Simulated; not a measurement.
Free-standing sheet of CCl (a trial structure of the chair type), cell area 7.258 Å²:

```
CELL_PARAMETERS angstrom
2.89495 0.00000 0.00000
-1.44748 2.50710 0.00000
0.00000 0.00000 32.00000
ATOMIC_POSITIONS crystal
C 0.33333 0.66667 0.50790
C 0.66667 0.33333 0.49210
Cl 0.33333 0.66667 0.56260
Cl 0.66667 0.33333 0.43740
```

Theory: DFT PBE+D3(BJ), scalar-relativistic, plane waves, PAW. Plane waves to 420 eV, a k mesh through Γ of 12×12×1 on the computed 4-atom cell and Gaussian smearing (0.02 eV); no spin polarisation. No periodic images along c.

In an external field along +c, atoms held, its energy changes by -4.379 meV a cell at +0.2 V/Å and by -4.379 meV at −0.2 V/Å.

Question: What dipole and polarisability along c does the sheet have?

Answer: ΔE = −pF − αF²/2. The odd part gives p = −[ΔE(+F) − ΔE(−F)]/(2F) = 0.0000 e·Å a cell (none within the accuracy). The even part gives α = −[ΔE(+F) + ΔE(−F)]/F² = 0.2189 e·Å²/V.

Question: What thickness does that polarisability stand for?

Answer: α/(ε0·A) = 0.2189 × 180.95/7.258 = 5.46 Å. For a slab of thickness t and dielectric constant ε this equals t(1 − 1/ε), so it is the thickness over which the sheet would screen the field wholly.

Question: Predict the energy change at +0.35 V/Å.

Answer: −p·0.35 − α·0.35²/2 = -13.41 meV; the calculation gives -13.41 meV, so the response is still linear.

Timing: 4 timed runs behind this (PBE+D3(BJ) single point; inputs of 4 atoms) took 7.1 to 38 s of wall time each, on one thread (processor not recorded). The program was a development build.
